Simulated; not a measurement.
# Polymorphs of ZnCd2TeO2

All numbers below come from an electronic-structure code, DFT PBE, scalar-relativistic, plane waves, PAW. Settings: cutoff 420 eV, Γ-centred meshes spaced at most about 0.3 Å⁻¹, and about 0.25 Å⁻¹ or finer for metals (2π included), Gaussian smearing. No spin polarisation.

Formation energies are uncorrected and refer to the elements' standard structures at the same level (O₂ as a molecule).

These are static total energies at zero pressure. The comparison covers the computed candidates alone. These runs have no spin–orbit coupling, which can matter for Te. The reference form of Te is held partly by dispersion forces, which this level lacks.

Invented guesses were relaxed alike, and ends that match in structure were merged. ΔE counts from the first row. Coordination counts O or Te atoms around Cd and Zn (for each partner element, those within 1.25 times its shortest distance or 1.15 times the sum of covalent radii, where it is the nearest in units of that sum or under 1.3; a plus sign parts groups by distance over the sum of covalent radii; the shortest distance is added where it exceeds 1.18 times the sum of covalent radii). The ends were matched against large subsets of the Crystallography Open Database and the Materials Project, so a missing match doesn't prove that a structure is unreported.

| # | reached from | type and space group | atoms | Å³/atom | coordination | ΔE (meV/atom) | gap on mesh (eV) | in databases |
| --- | --- | --- | --- | --- | --- | --- | --- | --- |
| 1 | random cell | P4/mmm (No. 123) | 6 | 19.5 | Zn 2, Cd 5 | 0 | 0.00 | no match |
| 2 | LiYbCu2P2 type (P-3m1) | P-3m1 (No. 164) | 6 | 18.0 | Zn 2 from 4.8 Å, Cd 3 from 3.6 Å | 391 | 0.00 | no match |
| 3 | LaAl2BRu2 type (P4/mmm) | P4/mmm (No. 123) | 6 | 23.7 | Zn 2, Cd 4 from 2.7 Å | 827 | 0.00 | no match |
| 4 | random cell | Fd-3m (No. 227) | 12 | 25.9 | Zn 4+6 from 4.7 Å, Cd 6 from 4.5 Å | 965 | 0.00 | no match |

The lowest: Space group P4/mmm (No. 123), tetragonal, a = 3.260 Å, c = 11.004 Å. Around Zn lie 2 O at 1.90 Å; around Cd lie 4 O at 2.40 Å and 1 Te at 2.94 Å; around Te lie 2 Cd at 2.94 Å and 4 Te at 3.26 Å; O has 1 Zn at 1.90 Å and 4 Cd at 2.40 Å. Its energy over the elements is −0.60 eV/atom. A negative formation energy is needed for stability but isn't enough: competing phases decide. An observed structure of this formula, if there is one, may be missing.

Space group P4/mmm (No. 123). a = 3.260 Å, b = 3.260 Å, c = 11.004 Å, α = 90.00°, β = 90.00°, γ = 90.00°
```tsv
atom	site	symmetry	x	y	z
Zn	1b	4/mmm	0.0000	0.0000	0.5000
Cd	2h	4mm	0.5000	0.5000	0.7331
Te	1c	4/mmm	0.5000	0.5000	0.0000
O	2g	4mm	0.0000	0.0000	0.6724
```

The second: Space group P-3m1 (No. 164), trigonal, a = 3.604 Å, c = 9.607 Å. Zn is surrounded by 6 Cd at 2.82 Å; Cd has 3 O at 2.76 Å and 3 Zn at 2.82 Å; Te is surrounded by 6 O at 2.35 Å; O is surrounded by 3 Te at 2.35 Å, 3 Cd at 2.76 Å and 3 O at 3.01 Å. The shortest distance is 1.90 Å (Zn–O) in the first and 2.35 Å (Te–O) in the second. Cells relaxed within their symmetry can be saddle points.

```cif
data_structure
_symmetry_space_group_name_H-M 'P 1'
_symmetry_Int_Tables_number 1
_cell_length_a 3.6035
_cell_length_b 3.6035
_cell_length_c 9.6070
_cell_angle_alpha 90.000
_cell_angle_beta 90.000
_cell_angle_gamma 120.000
_cell_volume 108.04
loop_
_atom_site_label
_atom_site_type_symbol
_atom_site_fract_x
_atom_site_fract_y
_atom_site_fract_z
_atom_site_occupancy
Zn1 Zn 0.00000 0.00000 0.00000 1
Cd1 Cd 0.66667 0.33333 0.19795 1
Cd2 Cd 0.33333 0.66667 0.80205 1
Te1 Te 0.00000 0.00000 0.50000 1
O1 O 0.66667 0.33333 0.61301 1
O2 O 0.33333 0.66667 0.38699 1
```

Some types were kept out of the candidates beforehand, so the set may lack a known form.
